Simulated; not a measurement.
Method: DFT PBE, scalar-relativistic, plane waves, PAW. All cells share a 420 eV cutoff and Γ-centred k meshes spaced at most about 0.3 Å⁻¹ (about 0.25 or finer for metals, 2π included). No spin polarisation.

All energies are static (0 K, no zero-point motion).

Two forms of CdSe3S were relaxed alike.

A.

```
Cd Se S
1.0
     4.27763    0.00000    0.00000
    -2.13882    3.70454    0.00000
     0.00000    0.00000    8.80573
Cd Se S
1 3 1
Direct
  0.00000 0.00000 0.00000
  0.33333 0.66667 0.85218
  0.33333 0.66667 0.14782
  0.00000 0.00000 0.50000
  0.66667 0.33333 0.50000
```

B.

```
Cd Se S
1.0
     4.22693    0.00000    0.00000
     0.00000    4.22693    0.00000
     0.00000    0.00000    8.56406
Cd Se S
1 3 1
Cartesian
  0.0000 0.0000 0.7260
  2.1135 2.1135 0.7203
  0.0000 2.1135 4.2081
  2.1135 0.0000 4.2081
  2.1135 2.1135 5.2778
```

**Question.** Which form is favoured at zero pressure, and by what margin per atom?

**Answer.** A is lower, by 78 meV/atom. A has space group P-6m2 (No. 187), 27.9 Å³/atom and no gap on its mesh; B has space group P4mm (No. 99), 30.6 Å³/atom and no gap. Counting Cd or Se atoms around S (for each partner element, those within 1.25 times its shortest distance or 1.15 times the sum of covalent radii, where it is the nearest in units of that sum or under 1.3), A has S 3 and B has S 4. A holds Se–Se pairs (shortest 2.60 Å); in B the shortest Se–Se distance is 2.99 Å. Even the lower one lies +0.24 eV/atom against the reference forms of the elements (uncorrected), so neither is stable at this level. In A, around Cd lie 6 Se at 2.79 Å; Se on a site of symmetry 3m is surrounded by 1 Se at 2.60 Å and 3 Cd at 2.79 Å; S is surrounded by 3 Se at 2.47 Å; 1 more site not described. In B, Cd is surrounded by 4 Se at 2.99 Å; Se on a site of symmetry 4mm has 4 Cd at 2.99 Å; S is surrounded by 4 Se at 2.37 Å; 1 more site not described. Both come from invented guesses. The lowest form computed isn't among them: it has space group P4mm (No. 99), 28.4 Å³/atom and lies 9 meV/atom below the best shown.

No dispersion correction is applied, so the spacing and binding between layers, chains or molecules are poorly described (P-6m2, P4mm), and this can change margins and order among such cells. Cells relaxed within their symmetry can be saddle points. Some candidate types were left out of the draw beforehand, so a known form may be missing.
